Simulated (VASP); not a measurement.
Runs of VASP 6.6.1 on Rh. The structure is cubic, space group Fm-3m (No. 225). Conventional cell: a = 3.800 Å, b = 3.800 Å, c = 3.800 Å, α = 90.00°, β = 90.00°, γ = 90.00°. Rh (site symmetry m-3m) is surrounded by 12 Rh at 2.69 Å. The cell was built by a generator and needn't be a form met in nature.

```csv
task,cell,k mesh,cutoff (eV),gap on the mesh (eV),pressure (GPa),relaxed volume (Å³/atom)
single point,"Fm-3m, 13.72 Å³/atom",9 × 9 × 9,520,none,(a),-
relaxation of cell and atoms,relaxed,9 × 9 × 9,600,none,0.2,13.77
relaxation of cell and atoms,relaxed,9 × 9 × 8,600,none,0.0,14.99
single point,"P6/mmm, 14.93 Å³/atom",9 × 9 × 8,520,none,1.1,-
single point,"P6/mmm, 14.94 Å³/atom",24 × 24 × 22,520,none,1.1,-
```

Alike in all rows: level r2SCAN; potentials or basis VASP PAW PBE potentials, release 64 (Rh_pv); no spin polarisation; smearing gaussian 0.1 eV.

Q: Fill in the values left out.

A: (a) 1.2.

Caveats: the PAW data sets were made with another functional, which shifts forces and pressure a little.

A k mesh can miss the band edges, and the runs leave out spin-orbit coupling on Rh.

A gap of «none» marks a metal or a gap under the smearing width.

Wall time of the runs: r2SCAN single point (3 runs), 20 s to 4.2 min each; r2SCAN cell relaxation (2 runs), 2.4 to 3.8 min each. They ran on one MPI rank of Intel Xeon Platinum 8488C (Sapphire Rapids). Launch command: `mpirun -np 1 vasp_std > vasp.out`. This isn't a like-for-like benchmark. The hosts were shared, so the times are rough.
